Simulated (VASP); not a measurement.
# MgO: convergence, band structure

MgO, P6_3mc (no. 186), 4 atoms in the cell. AM05; PAW potentials Mg, O (PBE set). VASP 6.6.1.

Wanted: band energies at the path's corners within 0.006 eV; smallest gap over path and mesh within 0.003 eV.

What the run is for: bands; Route: KPOINTS_OPT.

Band energies at the path's corners: the two highest filled and two next bands alone, counted from the valence top.

POSCAR:
```
MgO
1.0
    3.3077869865      0.0000000000      0.0000000000
   -1.6538934933      2.8646275606      0.0000000000
    0.0000000000      0.0000000000      4.9828816700
Mg O
2 2
Direct
    0.6666666667      0.3333333333      0.5021597400
    0.3333333333      0.6666666667      0.0021597400
    0.6666666667      0.3333333333      0.9024402600
    0.3333333333      0.6666666667      0.4024402600
```

The series start from Plane-wave cutoff (eV): 460; k-point mesh: 6 × 6 × 4; Electronic threshold (eV): 1e-6; Precision mode (PREC): Accurate; Bands in all (NBANDS): 22; Aspherical gradient terms in the spheres (LASPH): yes. Each series keeps the choices made before it, and each single choice may use up half of a tolerance.

## Plane-wave cutoff (eV)

| Plane-wave cutoff (eV) | Band energies at the path's corners, largest deviation (eV) | Smallest gap over path and mesh (eV) | Time (s) |
|---|---|---|---|
| 320 | 0.1507 | 3.5315 | 26 |
| 400 | 0.0110 | 3.4777 | 27 |
| 460 | 0.0023 | 3.4748 | 32 |
| 520 | 0.0032 | 3.4729 | 38 |
| 640 (reference) | 0.0000 | 3.4752 | 58 |

Chosen: 640; the next looser run is off by more than half of the tolerance, so convergence isn't shown beyond this value.

## k-point mesh

| k-point mesh | Band energies at the path's corners, largest deviation (eV) | Smallest gap over path and mesh (eV) | Time (s) |
|---|---|---|---|
| 3 × 3 × 2 | 0.0124 | 3.4668 | 39 |
| 4 × 4 × 3 | 0.0017 | 3.4741 | 39 |
| 5 × 5 × 3 | 0.0006 | 3.4748 | 43 |
| 6 × 6 × 4 | 0.0001 | 3.4752 | 58 |
| 8 × 8 × 5 | 0.0001 | 3.4753 | 51 |
| 10 × 10 × 6 (reference) | 0.0000 | 3.4752 | 73 |

Chosen: 4 × 4 × 3, the loosest value from which every tighter one stays within half of the tolerance.

## Electronic threshold (eV)

| Electronic threshold (eV) | Band energies at the path's corners, largest deviation (eV) | Smallest gap over path and mesh (eV) | Time (s) |
|---|---|---|---|
| 0.001 | 0.0078 | 3.4622 | 17 |
| 0.0001 | 0.0015 | 3.4687 | 18 |
| 1e-5 | 0.0013 | 3.4731 | 19 |
| 1e-6 | 0.0001 | 3.4741 | 28 |
| 1e-7 (reference) | 0.0000 | 3.4741 | 22 |

Chosen: 1e-5.

## Precision mode (PREC)

| Precision mode (PREC) | Band energies at the path's corners, largest deviation (eV) | Smallest gap over path and mesh (eV) | Time (s) |
|---|---|---|---|
| SingleN | 0.0033 | 3.4750 | 11 |
| Normal | 0.0001 | 3.4731 | 11 |
| Accurate (reference) | 0.0000 | 3.4731 | 19 |

Chosen: Normal.

## Bands in all (NBANDS)

| Bands in all (NBANDS) | Band energies at the path's corners, largest deviation (eV) | Smallest gap over path and mesh (eV) | Time (s) |
|---|---|---|---|
| 10 | 0.0003 | 3.4730 | 7.1 |
| 11 | 0.0010 | 3.4729 | 7.6 |
| 12 | 0.0006 | 3.4732 | 7.7 |
| 14 | 0.0009 | 3.4740 | 9.2 |
| 22 | 0.0003 | 3.4731 | 11 |
| 32 (reference) | 0.0000 | 3.4732 | 16 |

Chosen: 10.

## Aspherical gradient terms in the spheres (LASPH)

| Aspherical gradient terms in the spheres (LASPH) | Band energies at the path's corners, largest deviation (eV) | Smallest gap over path and mesh (eV) | Time (s) |
|---|---|---|---|
| yes | 0.0000 | 3.4730 | 7.1 |
| no | 0.0004 | 3.4732 | 6.1 |

Chosen: yes; no other choice that stays within half of the tolerance saves 30 % of the time.

## All choices together

| Input | Band energies at the path's corners, largest deviation (eV) | Smallest gap over path and mesh (eV) | Time (s) |
|---|---|---|---|
| the program's defaults (naive) | 0.0104 | 3.4749 | 10 |
| chosen settings | 0.0027 | 3.4730 | 7.1 |
| reference settings throughout | 0.0000 | 3.4752 | 158 |

The chosen settings stay within the tolerance of the reference run, but the reference itself isn't shown to be converged in: Plane-wave cutoff (eV).

## The input

INCAR:
```
SYSTEM = MgO
GGA = AM ; ISMEAR = 0
SIGMA = 0.03 ; LWAVE = .False.
LCHARG = .False. ; NBANDS = 10
PREC = Normal ; LASPH = .True.
LREAL = .False. ; ALGO = Normal
EDIFF = 1E-5 ; NELM = 120
GGA_COMPAT = .False. ; ENCUT = 640
EFERMI = MIDGAP
```

KPOINTS:
```
Automatic mesh
0
Gamma
  4 4 3
  0 0 0
```

KPOINTS_OPT:
```
path GMKGALHA,LM,KH
5
line-mode
reciprocal
 0.0000000000  0.0000000000  0.0000000000  G
 0.5000000000  0.0000000000  0.0000000000  M

 0.5000000000  0.0000000000  0.0000000000  M
 0.3333333333  0.3333333333  0.0000000000  K

 0.3333333333  0.3333333333  0.0000000000  K
 0.0000000000  0.0000000000  0.0000000000  G

 0.0000000000  0.0000000000  0.0000000000  G
 0.0000000000  0.0000000000  0.5000000000  A

 0.0000000000  0.0000000000  0.5000000000  A
 0.5000000000  0.0000000000  0.5000000000  L

 0.5000000000  0.0000000000  0.5000000000  L
 0.3333333333  0.3333333333  0.5000000000  H

 0.3333333333  0.3333333333  0.5000000000  H
 0.0000000000  0.0000000000  0.5000000000  A

 0.5000000000  0.0000000000  0.5000000000  L
 0.5000000000  0.0000000000  0.0000000000  M

 0.3333333333  0.3333333333  0.0000000000  K
 0.3333333333  0.3333333333  0.5000000000  H
```

Commands:
```
cat potpaw_PBE.64/Mg/POTCAR potpaw_PBE.64/O/POTCAR > POTCAR
mpirun -np 1 vasp_std > vasp.out
```

Limits: this is another structure than the stable one of the compound; AM05 gaps are mostly well below measured ones; 5 points a segment give these numbers, but are too few to draw the bands.

The chosen input took VASP 6.6.1 7.1 s on 1 core (Intel Xeon 6975P-C (Granite Rapids)), a shared host.

## An input that fails: too few electronic steps

It ends without the result that was asked for.

Changes against the starting input:
```
- NELM = 120
+ NELM = 4
```
